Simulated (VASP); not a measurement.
A run of VASP 6.6.1 is set up as follows.

File INCAR:

```
SYSTEM = GaSb
PREC = Accurate ; ENCUT = 500
EDIFF = 1E-6 ; ISMEAR = 0
SIGMA = 0.05 ; LREAL = .False.
LASPH = .True. ; NELM = 120
ALGO = Normal ; ISIF = 2
LWAVE = .False. ; LCHARG = .False.
GGA = PS ; NBANDS = 16
GGA_COMPAT = .False.
```

The input KPOINTS:

```
regular mesh
0
Gamma
  6 6 6
  0 0 0
```

File POSCAR:

```
GaSb
1.0
    0.0000000000      3.0590005565      3.0590005565
    3.0590005565      0.0000000000      3.0590005565
    3.0590005565      3.0590005565      0.0000000000
Ga Sb
1 1
Direct
    0.0000000000      0.0000000000      0.0000000000
    0.7500000000      0.7500000000      0.7500000000
```

Potentials or basis: VASP PAW PBE potentials, release 64 (Ga_d, Sb).

The run is started by

```bash
$ cat potpaw_PBE.64/Ga_d/POTCAR potpaw_PBE.64/Sb/POTCAR > POTCAR
$ mpirun -np 1 vasp_std > vasp.out
```

**Question.** What does it give for the pressure?

**Answer.** 0.0 GPa.

**Question.** What does it give for the band gap on the k mesh?

**Answer.** Zero (filled and empty bands touch).

Caveat: semilocal functionals underestimate gaps, and a narrow one can read as zero; the PAW data sets were made with another functional, which shifts forces and pressure a little; spin-orbit coupling is left out, which moves the levels of the heavy elements.

**What was measured.**

From a printed reference work, data compilation, for a bulk crystal of GaSb at 4.2 K: band gap 0.811 eV (direct).

Measured gap of GaSb: 0.811 eV (direct; 4.2 K; a printed reference work, data compilation). This calculation gives 0.00 eV (-0.81 eV). Spin-orbit coupling on Ga, Sb is left out. The value is that of PBEsol on a finite k mesh, which can miss the band edges, without temperature or zero-point motion. Semilocal functionals fall short of measured gaps as a rule.

Run time: the PBEsol single point behind this (2 atoms in its input) took 8 s (wall time) on one MPI rank of Intel Xeon 8481C. The host was shared with other jobs.
